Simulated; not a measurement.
## GePd, settings compared

input.yaml:

```yaml
crystal:
  lattice:
    - [3.190601, 0.0, 0.0]
    - [0.0, 3.190601, 0.0]
    - [0.0, 0.0, 3.190601]
  atoms:
    - { symbol: Pd, position: [0.0, 0.0, 0.0] }
    - { symbol: Ge, position: [0.5, 0.5, 0.5] }
  symmetry: { tolerance: 0.0003 }
kpoints:
  mp_grid: { grid: [6, 6, 6], shift: [0, 0, 0] }
magnetization:
  spin_polarized: false
scf:
  occupations: { method: cold, width: 0.0417 }
hamiltonian:
  pseudopotentials: { kind: paw }
  xc: pbe
basis:
  ecutwfc: 420
output:
  forces: true
  stress: true
  eigenvalues: true
```

Launch command:

```bash
dft run input.yaml --threads 1 --pin off --max-ram 2560MiB --backend cpu --events-out ev --progress --plain --runs-dir out
```

Origin of the cell: a known structure type with other elements, at an estimated volume, so it need not be a known compound.

Output of this run (shortened):

```
SCF iter   1: F=—  HF=-11268.276474 eV  Δρ=4.89e-3  dr2=7.91e-3
SCF iter   2: F=—  HF=-11268.275903 eV  S|Δr|=    0.00e0  Δρ=1.94e-3  dr2=8.62e-4
SCF iter   3: F=—  HF=-11268.275814 eV  S|Δr|=    0.00e0  Δρ=3.81e-4  dr2=3.74e-5
SCF iter   4: F=—  HF=-11268.275788 eV  S|Δr|=    0.00e0  Δρ=5.59e-5  dr2=5.21e-7
SCF iter   5: F=-11268.275788 eV  HF=-11268.275788 eV  S|Δr|=    0.00e0  Δρ=2.30e-5  dr2=4.39e-8
SCF 1 converged in 5 iterations: F = -11268.275788 eV  dr2 = 4.39e-8
SCF converged after 5 iterations
Stability not checked: this state was not tested for a lower state beside it, because cold or Methfessel-Paxton smearing, or corrected tetrahedra, fill the levels in a way that the test cannot read (fill_not_monotonic; […]
Free energy (F): -11268.275788 eV
Harris-Foulkes:  -11268.275788 eV  (|F-HF|=6.65e-8)
Internal energy: -11268.275431 eV  (E = F + TS)
E sigma→0 (E₀):  -11268.275669 eV
Entropy (-TS):   -0.000357 eV (-0.179 meV/atom)
Fermi energy:    15.867337 eV
--- Per-component energies (eV) ---
  E_band       = -265.436219
  E_kinetic    = 625.331188
  E_local      = -3937.812770  (includes V_loc(G=0)·N_el)
  E_nonlocal   = 634.620845
  E_hartree    = 1664.581348
  E_xc         = -244.295660
  E_vxc        = -276.280541  (∫ρ·V_xc dr)
  E_paw        = -5769.313990  (= ΣΔE_a)
  E_vpaw       = -640.464046  (= ΣTr[D̂ρ^β])
  E_aug_tail   = 0.000680  (compensation charges beyond the density's cutoff)
  E_ewald      = -4241.387073
  E_smearing   = -0.000357  (= −TS)
  Σ components = -11268.275788   (vs F -11268.275788, Δ=0.00e0)
--- Forces (eV/Å), atoms counted from 1 ---
  atom   1  Pd    -0.000000     0.000000    -0.000000
  atom   2  Ge     0.000000    -0.000000     0.000000
  max |Σ_I F_I| component: 0.0 eV/Å
--- Stress (GPa, compression-positive) ---
       -1.882229       0.000000       0.000000
        0.000000      -1.882229       0.000000
        0.000000       0.000000      -1.882229
  P = ⅓ Tr σ = -1.8822 GPa (-18.822 kbar)
```

The same input was run again with these changes:

1. `basis.ecutwfc` 420 → "500 eV"
2. `hamiltonian.pseudopotentials` { kind: paw } → { kind: nc, accuracy: standard }
3. `hamiltonian.hubbard` default → { sites: [{ species: Pd, l: d, u_eff: 8.0 }], double_counting: fll }; `kpoints.mp_grid.grid` [6, 6, 6] → [4, 4, 4]
4. `hamiltonian.hubbard` default → { sites: [{ species: Pd, l: d, u_eff: 1.0 }], double_counting: amf }

```json
{"run": "base", "end": "converged", "SCF iterations": "5", "P (GPa)": "-1.88", "max force component (eV/Å)": "0.000", "moment (μB)": "–", "ΔE(σ→0) (meV/atom)": "0"}
{"run": "1", "end": "converged", "SCF iterations": "5", "P (GPa)": "-1.89", "max force component (eV/Å)": "0.000", "moment (μB)": "–", "ΔE(σ→0) (meV/atom)": "-1.60"}
{"run": "2", "end": "converged", "SCF iterations": "10", "P (GPa)": "-5.86", "max force component (eV/Å)": "0.000", "moment (μB)": "–", "ΔE(σ→0) (meV/atom)": "–"}
{"run": "3", "end": "converged", "SCF iterations": "8", "P (GPa)": "-1.98", "max force component (eV/Å)": "0.000", "moment (μB)": "–", "ΔE(σ→0) (meV/atom)": "–"}
{"run": "4", "end": "converged", "SCF iterations": "11", "P (GPa)": "-1.85", "max force component (eV/Å)": "0.000", "moment (μB)": "–", "ΔE(σ→0) (meV/atom)": "–"}
```

Energies are compared only where functional, datasets, charge and starting cell are the same.

Not properties of the system: run 3 (too coarse or loose: `kpoints.mp_grid.grid` = [4, 4, 4]).

Caveats of the base run: the k mesh is coarse if the cell is a metal.

Run 2: the cutoff lies below the datasets' advice.

The base run ran for 0.88 s on 1 thread of Arm Neoverse V2, on a shared host, peak memory 0.28 GiB, from the program's own first density.
